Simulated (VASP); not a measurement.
# MgSe (Imm2) in VASP: band structure with LDA

Aim: the band structure of MgSe with LDA.

Program: VASP 6.6.1. These are calculated values, not measurements. Logs are shortened: lines on timing, memory, paths and dates and some standing lists are left out, and cuts for length are marked.

### Step 1. Starting point

It takes space group Imm2 (No. 44, orthorhombic). The conventional cell has a = 4.119 Å, b = 4.180 Å, c = 5.912 Å, α = 90.00°, β = 90.00°, γ = 90.00°. Mg (site symmetry mm2) is surrounded by 4 Se at 2.55 Å. Se (site symmetry mm2) is surrounded by 4 Mg at 2.55 Å.

The cell comes from a database or a generator and needn't be the stable form of this composition.

### Step 2. Band structure, LDA

The input, INCAR:

```
SYSTEM = MgSe
PREC = Accurate
ENCUT = 520
EDIFF = 1E-6
ISMEAR = 0
SIGMA = 0.02
LREAL = .FALSE.
LASPH = .TRUE.
NELM = 100
ALGO = Normal
ISIF = 2
LWAVE = .FALSE.
LCHARG = .FALSE.
GGA = CA
```

The input, KPOINTS:

```
Automatic mesh
0
G
  6 4 6
  0 0 0
```

The input, POSCAR:

```
MgSe                                    
1.0
    4.1803312507      0.0000000000      0.0000000000
    0.0000000000      5.9118811500      0.0000000000
    0.0000000000      0.0000000000      4.1188065733
  Mg              Se            
     2     2
Direct
     0.0000000000000000    0.9984937967092971    0.0000000000000000
     0.5000000000000000    0.4984937967092971    0.5000000000000000
     0.0000000000000000    0.2515062032907029    0.5000000000000000
     0.5000000000000000    0.7515062032907029    0.0000000000000000
```

The input, KPOINTS_OPT:

```
path GXSYGZURTZ,YT,UX,SR
20
line-mode
reciprocal
 0.0000000000  0.0000000000  0.0000000000  G
-0.5000000000  0.0000000000  0.0000000000  X

-0.5000000000  0.0000000000  0.0000000000  X
-0.5000000000  0.0000000000 -0.5000000000  S

-0.5000000000  0.0000000000 -0.5000000000  S
 0.0000000000  0.0000000000 -0.5000000000  Y

 0.0000000000  0.0000000000 -0.5000000000  Y
 0.0000000000  0.0000000000  0.0000000000  G

 0.0000000000  0.0000000000  0.0000000000  G
 0.0000000000 -0.5000000000  0.0000000000  Z

 0.0000000000 -0.5000000000  0.0000000000  Z
-0.5000000000 -0.5000000000  0.0000000000  U

-0.5000000000 -0.5000000000  0.0000000000  U
-0.5000000000 -0.5000000000 -0.5000000000  R

-0.5000000000 -0.5000000000 -0.5000000000  R
 0.0000000000 -0.5000000000 -0.5000000000  T

 0.0000000000 -0.5000000000 -0.5000000000  T
 0.0000000000 -0.5000000000  0.0000000000  Z

 0.0000000000  0.0000000000 -0.5000000000  Y
 0.0000000000 -0.5000000000 -0.5000000000  T

-0.5000000000 -0.5000000000  0.0000000000  U
-0.5000000000  0.0000000000  0.0000000000  X

-0.5000000000  0.0000000000 -0.5000000000  S
-0.5000000000 -0.5000000000 -0.5000000000  R
```

Potentials or basis: VASP PAW LDA potentials, release 64 (Mg, Se).

On the command line:

```
> cat potpaw_LDA.64/Mg/POTCAR potpaw_LDA.64/Se/POTCAR > POTCAR
> mpirun -np 1 vasp_std > vasp.out
```

OUTCAR:

```text
SYSTEM = MgSe
   PREC = Accurate
   ENCUT = 520
   EDIFF = 1E-6
   ISMEAR = 0
   LREAL = .FALSE.
   LASPH = .TRUE.
   NELM = 100
   ISIF = 2
   GGA = CA

 ion  position               nearest neighbor table
   1  0.000  0.998  0.000-   3 2.55   3 2.55   4 2.55   4 2.55
   2  0.500  0.498  0.500-   4 2.55   4 2.55   3 2.55   3 2.55
   3  0.000  0.252  0.500-   1 2.55   1 2.55   2 2.55   2 2.55
   4  0.500  0.752  0.000-   2 2.55   2 2.55   1 2.55   1 2.55

  LATTYP: Found a simple orthorhombic cell.
 ALAT       =     4.1188065733
 B/A-ratio  =     1.0149375010
 C/A-ratio  =     1.4353383789

  Lattice vectors:

 A1 = (   0.0000000000,   0.0000000000,   4.1188065733)
 A2 = (   4.1803312507,   0.0000000000,   0.0000000000)
 A3 = (   0.0000000000,   5.9118811500,   0.0000000000)

Analysis of symmetry for initial positions (statically):
=====================================================================
 Subroutine PRICEL returns following result:

  LATTYP: Found a body centered orthorhombic cell.
 ALAT       =     4.1188065733
 B/A-ratio  =     1.0149375010
 C/A-ratio  =     1.4353383789

  Lattice vectors:

 A1 = (  -2.0901656254,  -2.9559405750,  -2.0594032866)
 A2 = (   2.0901656254,  -2.9559405750,   2.0594032866)
 A3 = (  -2.0901656254,   2.9559405750,   2.0594032866)

   2 primitive cells build up your supercell.

 Routine SETGRP: Setting up the symmetry group for a
 simple orthorhombic supercell.

 Subroutine GETGRP returns: Found  4 space group operations
 (whereof  4 operations were pure point group operations)
 out of a pool of  8 trial point group operations.

The static configuration has the point symmetry C_2v.

Analysis of symmetry for dynamics (positions and initial velocities):
=====================================================================
 Subroutine PRICEL returns following result:

  LATTYP: Found a body centered orthorhombic cell.
 ALAT       =     4.1188065733
 B/A-ratio  =     1.0149375010
 C/A-ratio  =     1.4353383789

  Lattice vectors:

 A1 = (  -2.0901656254,  -2.9559405750,  -2.0594032866)
 A2 = (   2.0901656254,  -2.9559405750,   2.0594032866)
 A3 = (  -2.0901656254,   2.9559405750,   2.0594032866)

   2 primitive cells build up your supercell.

 Routine SETGRP: Setting up the symmetry group for a
 simple orthorhombic supercell.

[... 100 lines left out ...]
   LSORBIT =      F    spin-orbit coupling
   LASPH  =      T    aspherical Exc in radial PAW
   ENCUT  =  520.0 eV  38.22 Ry    6.18 a.u.   7.77 10.99  7.66*2*pi/ulx,y,z
   NELM   =    100;   NELMIN=  2; NELMDL= -5     # of ELM steps
   EDIFF  = 0.1E-05   stopping-criterion for ELM
[... 8 lines left out ...]
   TEBEG  =    0.0;   TEEND  =   0.0 temperature during run
   PSTRESS=    0.0 pullay stress
   NELECT =      16.0000    total number of electrons
   NUPDOWN=      -1.0000    fix difference up-down
   EMIN   =  10.00;   EMAX   =-10.00  energy-range for DOS
   EFERMI =   0.00;   METHOD = LEGACY
   ISMEAR =     0;   SIGMA  =   0.02  broadening in eV -4-tet -1-fermi 0-gaus
   EFERMI_NEDOS =   21; number of points for ismear=-14 and -15
   IALGO  =     38    algorithm
   IMIX   =      4    mixing-type and parameters
     AMIX     =   0.40;   BMIX     =  1.00
     AMIX_MAG =   1.60;   BMIX_MAG =  1.00
  volume/ion in A,a.u.               =      25.45       171.73
  Fermi-wavevector in a.u.,A,eV,Ry     =   0.883512  1.669595 10.620608  0.780593
  Thomas-Fermi vector in A             =   2.004287
   LORBIT       =      0    0 simple, 1 ext, 2 COOP (PROOUT), +10 PAW based schemes
   GGA     = CA    functional components
   LHFCALC =     F    Hartree Fock is set to
   AEXX    =    0.0000 exact exchange contribution
   IVDW    =     0    specifies the selected vdW correction
   LEPSILON=     F    determine dielectric tensor
   LRPA    =     F    only Hartree local field effects (RPA)
 non-spin polarized calculation
 Gauss-broadening in eV      SIGMA  =   0.02
  energy-cutoff  :      520.00
  volume of cell :      101.79
 maximum number of plane-waves:      2762
 NGX is ok and might be reduce to    32
   NGX = 15   NGY = 21   NGZ = 15

 number of electron      16.0000002 magnetization

 Free energy of the ion-electron system (eV)
  ---------------------------------------------------
  ext. energy  EPLUGINS =         0.00000000
  ---------------------------------------------------
  free energy    TOTEN  =       -16.93732187 eV

  energy without entropy =      -16.93732187  energy(sigma->0) =      -16.93732187

 E-fermi :   0.9066     XC(G=0):  -8.6385

 val. band max:        0.8257172101   @ k =   0.0000   0.0000   0.0000
 cond. band min:       3.3070766639   @ k =   0.0000   0.0000   0.0000
 fundamental gap:      2.4813594538
 Fermi energy:         0.9066386874

 k-point     1 :       0.0000    0.0000    0.0000
  band No.  band energies     occupation
      1     -10.9796      2.00000
      2     -10.1854      2.00000
      3      -2.3392      2.00000
      4      -0.4435      2.00000
      5      -0.3073      2.00000
      6       0.7283      2.00000
      7       0.7546      2.00000
      8       0.8257      2.00000
      9       3.3071      0.00000
     10       4.0071      0.00000
     11       5.5810      0.00000
     12       7.7439      0.00000
[... 331 lines left out ...]
 k-point    24 :       0.5000    0.5000    0.1667
  band No.  band energies     occupation
      1     -10.3337      2.00000
      2     -10.3337      2.00000
      3      -2.4614      2.00000
      4      -2.4614      2.00000
      5      -0.1892      2.00000
      6      -0.1892      2.00000
      7       0.2189      2.00000
      8       0.2189      2.00000
      9       5.6783      0.00000
     10       5.6783      0.00000
     11       6.7849      0.00000
     12       6.7849      0.00000

 [... further k-points ...]
[... 5 lines left out ...]
  --------------------------------------------------------------------------------------
  -------------------------------------------------------------------------------------
  Total       -0.4589210     -0.3409253     -0.0291039      0.0000000      0.0000000      0.0000000
  in kB       -7.2233838     -5.3661408     -0.4580937      0.0000000      0.0000000      0.0000000
  external PRESSURE =      -4.3492061 kB  Pullay stress =       0.0000000 kB

 VOLUME and BASIS-vectors are now :
 -----------------------------------------------------------------------------
  energy-cutoff  :      520.00
  volume of cell :      101.79
      direct lattice vectors                 reciprocal lattice vectors
     4.180331251  0.000000000  0.000000000     0.239215493  0.000000000  0.000000000
     0.000000000  5.911881150  0.000000000     0.000000000  0.169150897  0.000000000
     0.000000000  0.000000000  4.118806573     0.000000000  0.000000000  0.242788774

 POSITION                                       TOTAL-FORCE (eV/Angst)
 -----------------------------------------------------------------------------------
      0.00000      5.90298      0.00000         0.000000      0.003854     -0.000000
      2.09017      2.94704      2.05940         0.000000      0.003854     -0.000000
      0.00000      1.48687      2.05940        -0.000000     -0.003854      0.000000
      2.09017      4.44282      0.00000        -0.000000     -0.003854      0.000000
 -----------------------------------------------------------------------------------
    total drift:                                0.000000     -0.000012      0.000001

  FREE ENERGIE OF THE ION-ELECTRON SYSTEM (eV)
  ---------------------------------------------------
  free  energy   TOTEN  =       -16.9373218697 eV

  energy  without entropy=      -16.9373218697  energy(sigma->0) =      -16.93732187
```

Wall time 56 s (1 thread of Intel Xeon 6975P-C (Granite Rapids), shared host); peak memory 0.25 GiB.

Results:

```yaml
Free_energy: -16.9373 eV
Pressure: -0.4 GPa
Largest_force: 0.004 eV/Å
Band_gap_on_the_k_mesh: 2.48 eV
Band_gap_along_the_path: 2.48 eV
```

Forces on the atoms (eV/Å):
```
Mg   0.000  0.004  0.000
Mg   0.000  0.004  0.000
Se   0.000 -0.004  0.000
Se   0.000 -0.004  0.000
```

Levels at the corners of the path, in eV from the valence-band top:
```
point  band 4  band 5  band 6  band 7  band 8  band 9  band 10  band 11  band 12
    Γ   -1.27   -1.13   -0.10   -0.07    0.00    2.48     3.18     4.76     6.92
    X   -2.75   -1.66   -1.66   -0.40   -0.40    5.48     5.48     6.26     6.26
    X   -2.75   -1.66   -1.66   -0.40   -0.40    5.48     5.48     6.26     6.26
    S   -3.13   -1.24   -1.24   -1.24   -1.24    3.17     3.17     4.69     4.69
    S   -3.13   -1.24   -1.24   -1.24   -1.24    3.17     3.17     4.69     4.69
    Y   -2.74   -1.63   -1.63   -0.49   -0.49    5.36     5.36     6.22     6.22
    Y   -2.74   -1.63   -1.63   -0.49   -0.49    5.36     5.36     6.22     6.22
    Γ   -1.27   -1.13   -0.10   -0.07    0.00    2.48     3.18     4.76     6.92
    Γ   -1.27   -1.13   -0.10   -0.07    0.00    2.48     3.18     4.76     6.92
    Z   -2.06   -0.76   -0.76   -0.63   -0.63    4.43     4.43     5.55     5.55
    Z   -2.06   -0.76   -0.76   -0.63   -0.63    4.43     4.43     5.55     5.55
    U   -3.45   -0.46   -0.46   -0.37   -0.37    4.10     4.10     6.77     6.77
    U   -3.45   -0.46   -0.46   -0.37   -0.37    4.10     4.10     6.77     6.77
    R   -2.64   -2.06   -2.06   -1.55   -1.55    4.99     4.99     7.10     7.10
    R   -2.64   -2.06   -2.06   -1.55   -1.55    4.99     4.99     7.10     7.10
    T   -3.42   -0.47   -0.47   -0.47   -0.47    4.04     4.04     6.76     6.76
    T   -3.42   -0.47   -0.47   -0.47   -0.47    4.04     4.04     6.76     6.76
    Z   -2.06   -0.76   -0.76   -0.63   -0.63    4.43     4.43     5.55     5.55
    Y   -2.74   -1.63   -1.63   -0.49   -0.49    5.36     5.36     6.22     6.22
    T   -3.42   -0.47   -0.47   -0.47   -0.47    4.04     4.04     6.76     6.76
    U   -3.45   -0.46   -0.46   -0.37   -0.37    4.10     4.10     6.77     6.78
    X   -2.75   -1.66   -1.66   -0.40   -0.40    5.48     5.48     6.26     6.26
    S   -3.13   -1.24   -1.24   -1.24   -1.24    3.17     3.17     4.69     4.69
    R   -2.64   -2.06   -2.06   -1.55   -1.55    4.99     4.99     7.10     7.10
```
